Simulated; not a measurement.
The cell below belongs to a search over invented structures; it isn't taken from experiment.

Input and command of a plane-wave DFT calculation:

```yaml
crystal:
  lattice:
    - [3.7787226943, 0.0, 0.0]
    - [-1.8893613472, 3.2724698471, 0.0]
    - [0.0, 0.0, 10.4863137329]
  atoms:
    - { symbol: Ba, position: [0.0, 0.0, 0.2198109016] }
    - { symbol: Ba, position: [0.0, 0.0, 0.7801890984] }
    - { symbol: Hf, position: [0.0, 0.0, 0.5] }
    - { symbol: O, position: [0.3333333333, 0.6666666667, 0.6229206014] }
    - { symbol: O, position: [0.6666666667, 0.3333333333, 0.6229206014] }
    - { symbol: O, position: [0.3333333333, 0.6666666667, 0.3770793986] }
    - { symbol: O, position: [0.6666666667, 0.3333333333, 0.3770793986] }
basis:
  ecutwfc: 420
kpoints:
  mp_grid: { grid: [12, 12, 4] }
hamiltonian:
  xc: pbe
scf:
  occupations: { method: gaussian, width: 0.1 }
output:
  forces: true
  stress: true
  eigenvalues: true
  write_density: true
  write_potential: true
  elf: true
  volumetric_format: npy
relax:
  adjacent_minimum: "off"
  f_tol: 0.01
  max_steps: 80
  cell: { stress_tol: 0.05 }
```

```bash
dft run input.yaml --threads 1 --pin off --max-ram 2560MiB --backend cpu --events-out ev --progress --plain --runs-dir out
```

Processor: Intel(R) Xeon(R) Platinum 8488C (Sapphire Rapids), 1 thread, on a host shared with other jobs.

Estimate time, memory and problem size.

About 87 s, peak memory 0.63 GiB. It solves 42 bands at 57 k points (after reduction by symmetry) with about 2555 plane waves (on the last cell), in 49 SCF iterations over 6 ionic steps.
